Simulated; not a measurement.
Input

```yaml
crystal:
  lattice:
    - [2.8642879297, 0.0, 0.0]
    - [0.0, 2.8642879297, 0.0]
    - [0.0, 0.0, 2.8642879297]
  atoms:
    - { symbol: Mn, position: [0.0, 0.0, 0.0], spin: 3.0 }
    - { symbol: Mn, position: [0.5, 0.5, 0.5], spin: -3.0 }
hamiltonian:
  xc: blyp
  pseudopotentials:
    kind: paw
    paw:
      Mn: "pseudopotentials/Mn.paw"
basis:
  ecutwfc: 420
  fft_grid_basis: typed
kpoints:
  mp_grid: { grid: [11, 11, 11], shift: [0, 0, 0] }
magnetization:
  spin_polarized: true
scf:
  occupations: { method: fermi_dirac, width: 0.05 }
relax:
  max_steps: 60
  f_tol: 0.01
  cell: {}
output:
  write_density: true
  write_potential: true
  elf: true
  volumetric_format: npy
```

Output

```
Engine: dft, aarch64-unknown-linux-gnu
Pseudopotentials: kind: paw
Pseudopotential: Mn, paw, valence charge 15, recommended cutoff 420 eV (normal) 
Functional definition: BLYP
  parameter beta = 0.0042
  parameter a = 0.04918
  parameter b = 0.132
  parameter c = 0.2533
  parameter d = 0.349
  exchange = b88_x(beta = beta)
  correlation = lyp_c(a = a, b = b, c = c, d = d)
Crystal: 2 atoms, lattice volume = 23.499 Å³
Basis set: ecut = 420 eV, 461 PW (Γ), exchange–correlation on 40×40×40 points (8 copies of the dense FFT grid, shifted against one another)
Bands: 22, of which v1, the nominal top of the filled ones, is band 15 counted from 1 (14 counted from 0)
Symmetry: 48 space group operations
Space group: Pm-3m (ITA 221), of the structure as read, at distance tolerance 2.9e-5 Å
Magnetic group: BNS 221.97 (UNI 1599), of the structure as read, at distance tolerance 2.9e-5 Å
k-points: 56 of 1331
Non-local potential: Mn, projectors of the file, l = 0: 3, l = 1: 2, l = 2: 3, l = 3: 1
PAW form: soft (Blöchl's): semilocal exchange-correlation on the pseudo side does not see the compensation charge
PAW frozen core: Mn, regenerated for the run's functional, and the local potential with it (the file was generated under x = pbe(κ = 0.804, μ = 0.2195149727645171), c = pbe(β = 0.06672455060314922))
PAW one-centre angular grid: Mn, 590 points (default); XC on 64 Gauss nodes
Initial density: superposition of atomic densities (chi_scale 0.1, normalization cell)
Starting moments: Σ|m| = 6 μB on 2 of 2 sites
Starting magnetic order: antiferromagnet; a translation exchanges its spin sublattices: spin-degenerate at every k-point
Initial wavefunctions: pseudopotential atomic-orbital guess
Functional: x = b88, c = lyp
SCF iter   1: F=—  HF=-7811.118558 eV  |F-HF|=—  |Δ(HF+E_count)|=         —  Δρ=5.71e-2 (↑5.71e-2 ↓5.71e-2)  dr2=1.80e0  dr2_m=1.51e-1  M=0.000 μB ∫|m|=5.172 μB  β_m=0.30  ethr=3.10e-3  ⟨swp⟩=3.8  Hψ=4394  notcnv=0
Mixer restart at iter 1: flushing history
...
SCF converged after 7 iterations
Magnetization: 0.0000 μB (15.0000 up, 15.0000 down)
Absolute magnetization: 5.2144 μB (∫|ρ↑−ρ↓|, with the PAW one-centre terms)
Spin contamination: 2.0473 ħ² per cell (⟨S²⟩ above its minimum at these occupations)
Per-site moments (μB) at R_I (Å): [(2.4785178925877602, 1.053898335367786), (-2.4785178925877602, 1.053898335367786)]
Free energy (F): -7811.767070 eV
Harris-Foulkes:  -7811.767070 eV  (|F-HF|=0.00e0)
Internal energy: -7811.727525 eV  (E = F + TS)
E sigma→0 (E₀):  -7811.747298 eV
Entropy (-TS):   -0.039545 eV (-19.772 meV/atom)
Fermi energy:    17.587263 eV
--- Per-component energies (eV) ---
  E_band       = -401.902907
  E_kinetic    = 608.962402
  E_local      = -3514.649956  (includes V_loc(G=0)·N_el)
  E_nonlocal   = 481.947186
  E_hartree    = 1451.134791
  E_xc         = -224.158069
  E_vxc        = -286.292299  (∫ρ·V_xc dr)
  E_paw        = -2618.301976  (= ΣΔE_a)
  E_vpaw       = -594.139747  (= ΣTr[D̂ρ^β])
  E_aug_tail   = -0.000020  (compensation charges beyond the density's cutoff)
  E_ewald      = -3996.686648
  E_core_change = 0.024765  (= ΣΔE_core)
  E_smearing   = -0.039545  (= −TS)
  E_closure    = 0.000000  (closes the sum)
  Σ components = -7811.767070   (vs F -7811.767070, Δ=0.00e0)
--- Forces (eV/Å), atoms counted from 1 ---
  atom   1  Mn    -0.00000000     0.00000000     0.00000000
  atom   2  Mn    -0.00000000     0.00000000    -0.00000000
  max |Σ_I F_I| component: 6.84e-30 eV/Å
--- Stress (GPa, compression-positive) ---
        0.013177       0.000000       0.000000
        0.000000       0.013177      -0.000000
        0.000000      -0.000000       0.013177
  P = ⅓ Tr σ = 0.0132 GPa (0.132 kbar)
--- Band table (eV; the first three rows and the last of 112) ---
  k-point 0 ↑: bands = ["-62.9510", "-60.2536", "-31.7466", "-31.7466", "-31.7466", "-29.1073", "-29.1073", "-29.1073", "9.5058", "13.4250", "13.4250", "15.7679", "15.7679", "15.7679", "18.0563", "18.0563", "19.1450", "19.1450", "19.1450", "26.4492", "26.4492", "26.4492"]
  k-point 1 ↑: bands = ["-62.9505", "-60.2533", "-31.7513", "-31.7456", "-31.7456", "-29.1141", "-29.1076", "-29.1076", "9.6666", "13.4908", "13.4927", "15.7505", "15.7505", "15.8032", "17.9796", "18.0838", "18.9857", "18.9857", "19.1031", "25.5573", "26.7890", "26.7890"]
  k-point 2 ↑: bands = ["-62.9489", "-60.2524", "-31.7637", "-31.7426", "-31.7426", "-29.1323", "-29.1086", "-29.1086", "10.1369", "13.6686", "13.6802", "15.7059", "15.7059", "15.9026", "17.7602", "18.1469", "18.5997", "18.5997", "18.9860", "23.7561", "27.7152", "27.7152"]
  k-point 55 ↓: bands = ["-62.9333", "-60.2382", "-31.7929", "-31.7919", "-31.7919", "-29.1763", "-29.1763", "-29.1752", "14.2506", "14.3191", "14.3191", "15.6419", "15.6419", "15.6491", "16.8221", "16.8221", "19.3550", "19.3550", "24.1919", "25.2445", "25.2445", "26.4533"]
--- Relaxed structure (6 steps of the walk, 6 accepted, 2 SCFs on fresh bases) ---
  F+E_penalty+E_count = -7811.76706992 eV   max|allowed force component| = 1.701e-46 eV/Å   (the final SCF, on the basis selected at the relaxed cell)
  cell:  # Å, volume = 25.6763 Å³
    - [2.950150243021041, -3.233957364950233e-33, 7.46297853450054e-34]
    - [-1.9500040686920763e-33, 2.950150243021041, 8.024708101613482e-35]
    - [7.46297853450054e-34, 8.024708101613482e-35, 2.950150243021041]
  atoms:
    - { symbol: Mn, position: [0.0, 0.0, 0.0] }
    - { symbol: Mn, position: [0.5, 0.5, 0.5] }
```

Cost: the BLYP relaxation behind this (2 atoms in its input) took 9.9 s on 2 threads (processor not recorded). The program was a development build.
